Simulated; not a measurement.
Level of theory: DFT PBE, scalar-relativistic, plane waves, PAW. Several structures of Ni₂Te₂O were relaxed, and the powder pattern of one of them was computed from 10° to 70° in 2θ (λ = 1.5406 Å; lines under 1 % are left out).

Cu Kα1 powder pattern (kinematic, no thermal factors).
| 2θ (°) | relative intensity |
| --- | --- |
| 15.17 | 6 |
| 24.07 | 44 |
| 32.48 | 13 |
| 32.50 | 100 |
| 36.03 | 51 |
| 45.23 | 46 |
| 45.24 | 1 |
| 46.60 | 41 |
| 46.65 | 19 |
| 53.12 | 10 |
| 57.96 | 36 |
| 57.99 | 4 |
| 60.32 | 8 |
| 68.03 | 13 |
| 68.06 | 23 |

**Question.** Which structure gives it?
A.

```
Ni Te O
1.0
     3.93535    0.00000    0.00000
     0.00000    3.93535    0.00000
     0.00000    0.00000    6.85380
Ni Te O
2 2 1
Direct
  0.00000 0.50000 0.00000
  0.50000 0.00000 0.00000
  0.00000 0.00000 0.74232
  0.00000 0.00000 0.25768
  0.50000 0.50000 0.00000
```

B.

```
Ni Te O
1.0
     3.41358    0.00000    0.00000
    -1.70679    2.95625    0.00000
     0.00000    0.00000    9.05611
Ni Te O
2 2 1
Direct
  0.66667 0.33333 0.87942
  0.33333 0.66667 0.12058
  0.33333 0.66667 0.70999
  0.66667 0.33333 0.29001
  0.00000 0.00000 0.00000
```

C.

```
Ni Te O
1.0
     1.70770    0.98594    9.21841
    -1.70770    0.98594    9.21841
     0.00000   -1.97189    9.21841
Ni Te O
2 2 1
Direct
  0.62717 0.62717 0.62717
  0.37283 0.37283 0.37283
  0.76157 0.76157 0.76157
  0.23843 0.23843 0.23843
  0.00000 0.00000 0.00000
```

D.

```
Ni Te O
1.0
    -1.94743    1.94743    5.83699
     1.94743   -1.94743    5.83699
     1.94743    1.94743   -5.83699
Ni Te O
2 2 1
Cartesian
  0.0000 1.9474 0.0000
  1.9474 0.0000 0.0000
  0.0000 0.0000 9.8296
  0.0000 0.0000 1.8443
  0.0000 0.0000 5.8370
```

**Answer.** D. Its strongest line, at 2θ = 32.50°, has d = λ/(2 sin θ) = 2.753 Å and is the (1 0 3) reflection of the conventional I4/mmm cell with a = 3.895 Å, c = 11.674 Å. The others have their strongest lines at 22.6° (A); 36.3° (B); 40.1° (C).

The cells needn't be stable.
